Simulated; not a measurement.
# SnF2: the cell at several levels of theory

An exercise on one series of results from a longer session: the logs are not shown, and one member is left open.

The runs shown are made with an electronic-structure code. PAW datasets, plane waves, zero pressure. Note: simulated data, non-magnetic, for a generated structure that need not be the stable one.

## The cell

The sheet's in-plane cell has a = 2.416 Å, b = 2.416 Å (γ = 120.0°), and its outermost atoms lie 2.36 Å apart along the normal. Sn has 6 F at 1.83 Å; F has 3 Sn at 1.83 Å.

Coordinates:

```
Sn F
1.0
     2.41640    0.00000    0.00000
    -1.20820    2.09266    0.00000
     0.00000    0.00000   18.00000
Sn F
1 2
Cartesian
  0.0000 1.3951 9.0000
  1.2082 0.6976 10.1797
  1.2082 0.6976 7.8203
```
Two periodic directions, a and b.

The first run:

Contents of input.yaml:

```yaml
crystal:
  lattice:
    - [2.41639598, 0.0, 0.0]
    - [-1.20819799, 2.0926603043, 0.0]
    - [0.0, 0.0, 18.0]
  atoms:
    - { symbol: Sn, position: [0.3333333333, 0.6666666667, 0.5] }
    - { symbol: F, position: [0.6666666667, 0.3333333333, 0.5655365489] }
    - { symbol: F, position: [0.6666666667, 0.3333333333, 0.4344634511] }
  periodic: [true, true, false]
kpoints:
  mp_grid: { grid: [12, 12, 1] }
hamiltonian:
  xc: pbe
scf:
  occupations: { method: fermi_dirac, width: 0.02 }
relax:
  f_tol: 0.005
  cell: {}
```

Steps of the session up to this table: PBE: cell and atoms; Relaxation with r2SCAN; PBEsol: cell and atoms; Relaxing with LDA; Relaxing with HSE06.

One of the session's tables, all rows but one given; the rest of the session is left out.

```
 level  a (Å)  area (Å²/atom)
   PBE      ?               ?
r2SCAN  3.599           3.739
PBEsol  3.576           3.692
   LDA  3.533           3.603
 HSE06  3.627           3.799
```

Estimate the missing values for PBE.

As computed: a (Å): 3.643; area (Å²/atom): 3.831. In the column «a (Å)» it is the highest.

What this shows: From the start to the first minimum the area moved by +127.3 %. LDA gives the smallest cell and PBE the largest; they differ by 6.3 % in area, a mean of 3.1 % in length. The meshes differ: PBE 12×12×1, r2SCAN 12×12×1, PBEsol 12×12×1, LDA 12×12×1, HSE06 6×6×1.

To keep in mind: Warnings in the runs' records: band table not solved further, xc potential rough in thin density, slab cell height set.

Wall time of the runs with 3 atoms in the input: LDA relaxation, 12 s; PBEsol relaxation, 17 s; r2SCAN relaxation, 40 s; PBE relaxation, 2 min; HSE06 relaxation, 3 min. They ran on one NVIDIA H100 GPU, with 2 threads of AMD EPYC 7R13 (Zen 3). This isn't a like-for-like benchmark. The hosts were shared, so the times are rough. The program was a development build.
